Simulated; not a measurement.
**LaZn, a known structure type with other elements, at an estimated volume**

```
La Zn
1.0
     3.83723    0.00000    0.00000
     0.00000    3.83723    0.00000
     0.00000    0.00000    3.83723
La Zn
1 1
Direct
  0.00000 0.00000 0.00000
  0.50000 0.50000 0.50000
```

Method: PBE, no spin polarisation; PAW, plane waves to 420 eV, 9×9×9 Γ-centred mesh, fermi-dirac occupations (width 0.1 eV), atoms fixed.

(1) What does the stress say?

(2) Is there a gap?

(3) Give the Bader charges.

(4) What is the formation energy?

Origin: a known structure type with other elements, at an estimated volume, so it need not be a known compound. Caveats: many states at the Fermi level without spin polarisation, so a magnetic state may lie lower; f levels without a U or exact exchange are poorly placed.

Results:

(1) The pressure is -2.3 GPa (compression positive), so with the atoms held at these fractions the cell would first shrink.

(2) It is a metal, with about 2.4 states/eV a cell as the mean within 0.25 eV of the Fermi level, mostly La d (75 %).

(3) Bader charges in e: La +0.99, Zn -0.99. In the mean La gives up most and Zn takes most.

(4) -0.30 eV an atom against the elements' usual phases (free molecules for gases, crystals otherwise, with no correction for O₂ or N₂), so it is bound against them; other compounds may still compete. Relaxing would lower it.

The run behind this (2 atoms in its input) took 13 s of wall time on one thread (processor not recorded). The program was a development build.
